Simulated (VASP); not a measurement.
Wanted: the native input for a VASP 6.6.1 run.

| Quantity | Value |
| --- | --- |
| Task | single point |
| Functional | PBEsol |
| Potentials or basis | VASP PAW PBE potentials, release 64 (Ta_pv, N) |
| Cutoff | 520 eV |
| k mesh | 7 × 7 × 7 |
| Occupations | gaussian, width 0.05 eV |
| Spin | collinear spin, ferromagnetic start |
| Starting moments | [0.5, 0.0] μB |
| Further INCAR settings | ALGO = Normal; EDIFF = 1e-06; NBANDS = 19 |

The structure of TaN lies in POSCAR:

```
TaN
1.0
    0.0000000000      2.4911437700      2.4911437700
    2.4911437700      0.0000000000      2.4911437700
    2.4911437700      2.4911437700      0.0000000000
Ta N
1 1
Direct
    0.0000000000      0.0000000000      0.0000000000
    0.2500000000      0.2500000000      0.2500000000
```

The cell comes from a database or a generator and needn't be the stable form of this composition.

These files were run (other wordings do the same):

INCAR

```
PREC = Accurate ; ENCUT = 520
EDIFF = 1E-6 ; ISMEAR = 0
SIGMA = 0.05 ; LREAL = F
LASPH = T ; NELM = 60
ALGO = Normal ; ISIF = 2
LWAVE = F ; LCHARG = T
ISPIN = 2 ; MAGMOM = 0.5 0
LORBIT = 11 ; LMAXMIX = 4
GGA = PS ; LELF = T
LVHAR = T ; NBANDS = 19
```

KPOINTS

```
regular mesh
0
Gamma
  7 7 7
```

Potentials or basis: VASP PAW PBE potentials, release 64 (Ta_pv, N).

Command:

```console
$ cat potpaw_PBE.64/Ta_pv/POTCAR potpaw_PBE.64/N/POTCAR > POTCAR
$ mpirun -np 1 vasp_std > vasp.out
```

It gave:

```
Pressure                                              : -30.5 GPa
Band gap on the k mesh                                : none (metal or under the smearing width)
Net moment                                            : 0.00 μB per cell
Valence electrons inside the program's atomic spheres : Ta 8.66; N 3.66
```

Caveat: the pressure on the cell as given is tens of GPa; the PAW data sets were made with another functional, which shifts forces and pressure a little.

Run time: 13 s on 1 thread of Intel(R) Xeon(R) 6975P-C (Granite Rapids) (shared host), peak memory 0.18 GiB.
